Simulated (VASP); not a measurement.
Runs of VASP 6.6.1 on TmS. Symmetry: Fm-3m, No. 225, cubic system. The conventional cell has a = 5.798 Å, b = 5.798 Å, c = 5.798 Å, α = 90.00°, β = 90.00°, γ = 90.00°. Tm (site symmetry m-3m) has 6 S at 2.90 Å as nearest neighbours. Around S (site symmetry m-3m) lie 6 Tm at 2.90 Å. The cell comes from a database or a generator and needn't be the stable form of this composition.

| level | cutoff (eV) | other keys | gap on the mesh (eV) | pressure (GPa) | moment (μB) | relaxed volume (Å³/atom) |
| --- | --- | --- | --- | --- | --- | --- |
| PBE+D2 | 600 | - | none | 0.0 | 0.01 | 18.76 |
| PBE | 600 | - | none | 0.0 | 1.13 | 21.67 |
| PBE+dDsC | 600 | - | none | -0.1 | 1.14 | 21.04 |
| PBE+rVV10 | 600 | - | none | -0.1 | (b) | 21.25 |
| PBE+D3 | 600 | - | none | 0.0 | 1.14 | 20.96 |
| PBE+D4 | 600 | - | none | 0.1 | 1.14 | 20.85 |
| PBE+D3(BJ) | 600 | - | none | -0.1 | 1.14 | (a) |
| PBE | 800 | ENCUT = 800; ISIF = 6 | none | 0.0 | 1.13 | 21.66 |

Alike in all rows: task relaxation of cell and atoms; potentials or basis VASP PAW PBE potentials, release 64 (Tm, S); spin collinear, ferromagnetic start; cell relaxed; k mesh 6 × 6 × 6; smearing fermi-dirac 0.05 eV.

**Question.** Fill in the values left out.

**Answer.** (a) 20.72; (b) 1.15.

Caveats: the magnetic or orbital state may not be the lowest; spin-orbit coupling is left out, which moves the levels of the heavy elements; without U or exact exchange the f levels are misplaced, which can close gaps and shift moments and volumes; pairwise dispersion overbinds metals, which lowers pressure and volume (some runs); atom-pairwise D2, TS and ULG terms overbind metals (some runs); the electronic state changed during the relaxation (some runs); the volume moved by over 15 % at a fixed basis, so the end points are rough (some runs).

A k mesh can miss the band edges, and the runs leave out spin-orbit coupling on Tm.

A gap of «none» marks a metal or a gap under the smearing width.

Run times: 8 timed runs behind this (inputs of 2 atoms) needed 6.6 to 25 min of wall time each (median 16 min), on one MPI rank of Intel Xeon Platinum 8375C (Ice Lake). Among them: PBE+D3(BJ) cell relaxation, 6.6 min; PBE cell relaxation (2 runs), 9.5 to 16 min each; PBE+D3 cell relaxation, 14 min; PBE+D2 cell relaxation, 16 min; PBE+D4 cell relaxation, 25 min. Launch command: `mpirun -np 1 vasp_std > vasp.out`. The times give a sense of scale, and aren't a controlled comparison. The hosts were shared with other jobs, which can slow a run.
